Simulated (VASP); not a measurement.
# CdSe (P6_3mc) in VASP: notebook, part 3 of 3

VASP 6.6.1. The steps go on from the part before.

## Step 6: Single point, r2SCAN (29.73 Å³/atom)

This run uses another cell than the first one, of 29.73 Å³/atom.

File POSCAR:

```
CdSe
1.0
    4.3837171076      0.0000000000      0.0000000000
   -2.1918585538      3.7964103782      0.0000000000
    0.0000000000      0.0000000000      7.1461715220
Cd Se
2 2
Direct
    0.3333333333      0.6666666667      0.0045109626
    0.6666666667      0.3333333333      0.5045109626
    0.3333333333      0.6666666667      0.3804890374
    0.6666666667      0.3333333333      0.8804890374
```

File INCAR.step1:

```
SYSTEM = CdSe
PREC     = Accurate       ! precision mode
ENCUT    = 520            ! plane-wave cutoff, eV
ISMEAR   = 0              ! smearing method
SIGMA    = 0.02           ! smearing width, eV
LREAL    = .False.        ! projectors in reciprocal space
LASPH    = .True.         ! aspherical terms in the spheres
NELM     = 60             ! most SCF steps
NBANDS   = 26             ! bands
GGA      = PE             ! functional
ALGO     = Normal         ! electronic algorithm
EDIFF    = 1E-4           ! SCF threshold, eV
LWAVE    = .True.         ! write WAVECAR
LCHARG   = .False.        ! write CHGCAR
```

File INCAR.step2:

```
SYSTEM = CdSe
PREC     = Accurate       ! precision mode
ENCUT    = 520            ! plane-wave cutoff, eV
EDIFF    = 1E-6           ! SCF threshold, eV
ISMEAR   = 0              ! smearing method
SIGMA    = 0.02           ! smearing width, eV
LREAL    = .False.        ! projectors in reciprocal space
LASPH    = .True.         ! aspherical terms in the spheres
NELM     = 60             ! most SCF steps
ALGO     = Normal         ! electronic algorithm
ISIF     = 2              ! what is computed and relaxed
LWAVE    = .False.        ! write WAVECAR
LCHARG   = .True.         ! write CHGCAR
METAGGA  = R2SCAN         ! meta-GGA
LMIXTAU  = .True.       
LELF     = .True.         ! ELF
LVHAR    = .True.       
NBANDS   = 26             ! bands
ISTART   = 1
```

File KPOINTS:

```
regular mesh
0
Gamma
  6 6 4
  0 0 0
```

Potentials or basis: VASP PAW PBE potentials, release 64 (Cd, Se).

Started as:

```sh
> cat potpaw_PBE.64/Cd/POTCAR potpaw_PBE.64/Se/POTCAR > POTCAR
> cp INCAR.step1 INCAR
> mpirun -np 1 vasp_std > vasp.out
> cp INCAR.step2 INCAR
> mpirun -np 1 vasp_std > vasp.out
```

OUTCAR:

```text
SYSTEM = CdSe
   PREC = Accurate
   ENCUT = 520
   EDIFF = 1E-6
   ISMEAR = 0
   LREAL = .False.
   LASPH = .True.
   NELM = 60
   ISIF = 2
   METAGGA = R2SCAN
   ISTART = 1

 ion  position               nearest neighbor table
   1  0.333  0.667  0.005-   4 2.68   4 2.68   4 2.68   3 2.69
   2  0.667  0.333  0.505-   3 2.68   3 2.68   3 2.68   4 2.69
   3  0.333  0.667  0.380-   2 2.68   2 2.68   2 2.68   1 2.69
   4  0.667  0.333  0.880-   1 2.68   1 2.68   1 2.68   2 2.69

  LATTYP: Found a hexagonal cell.
 ALAT       =     4.3837171076
 C/A-ratio  =     1.6301625645

  Lattice vectors:

 A1 = (   4.3837171076,   0.0000000000,   0.0000000000)
 A2 = (  -2.1918585538,   3.7964103782,   0.0000000000)
 A3 = (   0.0000000000,   0.0000000000,   7.1461715220)

Analysis of symmetry for initial positions (statically):
=====================================================================
 Subroutine PRICEL returns:
 Original cell was already a primitive cell.

 Routine SETGRP: Setting up the symmetry group for a
 hexagonal supercell.

 Subroutine GETGRP returns: Found 12 space group operations
 (whereof  6 operations were pure point group operations)
 out of a pool of 24 trial point group operations.

[... 166 lines left out ...]

 val. band max:        0.2213751524   @ k =   0.0000   0.0000   0.0000
 cond. band min:       1.2437834823   @ k =   0.0000   0.0000   0.0000
 fundamental gap:      1.0224083299
 Fermi energy:         0.3305511876

 k-point     1 :       0.0000    0.0000    0.0000
  band No.  band energies     occupation
      1     -12.4964      2.00000
      2     -12.1589      2.00000
      3      -7.7717      2.00000
      4      -7.7661      2.00000
      5      -7.7661      2.00000
      6      -7.7033      2.00000
[... 598 lines left out ...]
     25       9.4886      0.00000
     26       9.4886      0.00000

------------------------ aborting loop because EDIFF is reached ----------------------------------------

  FORCE on cell =-STRESS in cart. coord.  units (eV):
  Direction    XX          YY          ZZ          XY          YZ          ZX
  --------------------------------------------------------------------------------------
  -------------------------------------------------------------------------------------
  Total       -0.8960595     -0.8960595     -0.8943285      0.0000000      0.0000000      0.0000000
  in kB      -12.0714194    -12.0714194    -12.0480999      0.0000000      0.0000000      0.0000000
  external PRESSURE =     -12.0636463 kB  Pullay stress =       0.0000000 kB

 VOLUME and BASIS-vectors are now :
 -----------------------------------------------------------------------------
  energy-cutoff  :      520.00
  volume of cell :      118.93
      direct lattice vectors                 reciprocal lattice vectors
     4.383717108  0.000000000  0.000000000     0.228116910  0.131703359  0.000000000
    -2.191858554  3.796410378  0.000000000     0.000000000  0.263406719  0.000000000
     0.000000000  0.000000000  7.146171522     0.000000000  0.000000000  0.139935068

 POSITION                                       TOTAL-FORCE (eV/Angst)
 -----------------------------------------------------------------------------------
     -0.00000      2.53094      0.03224         0.000000     -0.000000     -0.001314
      2.19186      1.26547      3.60532        -0.000000      0.000000     -0.001314
     -0.00000      2.53094      2.71904        -0.000000      0.000000      0.001314
      2.19186      1.26547      6.29213         0.000000      0.000000      0.001314
 -----------------------------------------------------------------------------------
    total drift:                               -0.000000     -0.000000      0.003717

  FREE ENERGIE OF THE ION-ELECTRON SYSTEM (eV)
  ---------------------------------------------------
  free  energy   TOTEN  =       -71.8191777645 eV

  energy  without entropy=      -71.8191777645  energy(sigma->0) =      -71.81917776
```

Run time: 2 min. Hardware: 1 thread of Intel Xeon 6975P-C (Granite Rapids), shared host; peak memory 0.29 GiB.

Results:

| Property | Result |
| --- | --- |
| Free energy | -71.8192 eV |
| Pressure | -1.2 GPa |
| Band gap on the k mesh | 1.02 eV |

Caveat: the PAW data sets were made with another functional, which shifts forces and pressure a little.

## Step 7: Overview

```tsv
cell	gap on the mesh (eV)	pressure (GPa)
a = 4.252, b = 4.252, c = 6.932 Å, angles 90.0, 90.0, 120.0°, 4 atoms	1.24	4.0
a = 4.297, b = 4.297, c = 7.005 Å, angles 90.0, 90.0, 120.0°, 4 atoms	1.17	2.0
a = 4.341, b = 4.341, c = 7.076 Å, angles 90.0, 90.0, 120.0°, 4 atoms	1.09	0.2
a = 4.384, b = 4.384, c = 7.146 Å, angles 90.0, 90.0, 120.0°, 4 atoms	1.02	-1.2
```

Alike in all rows: task single point; level r2SCAN; potentials or basis VASP PAW PBE potentials, release 64 (Cd, Se); no spin polarisation; k mesh 6 × 6 × 4; cutoff (eV) 520; smearing gaussian 0.02 eV.

Caveats: the PAW data sets were made with another functional, which shifts forces and pressure a little; the cell stands under pressure (at least some runs).

Absolute energies hang on the potentials; compare differences alone.

## Step 8: Against experiment

Step 4. A measured gap of CdSe is 1.841 eV (2 K; a printed reference work, data compilation); the calculated 1.09 eV misses it by -0.75 eV. Spin-orbit coupling on Cd, Se is left out. The value is that of r2SCAN, without temperature or zero-point motion.

Step 5. Against the measured gap of CdSe, 1.841 eV (2 K; a printed reference work, data compilation), the calculated 1.09 eV is off by -0.75 eV. Spin-orbit coupling on Cd, Se is left out. The value is that of r2SCAN, without temperature or zero-point motion.
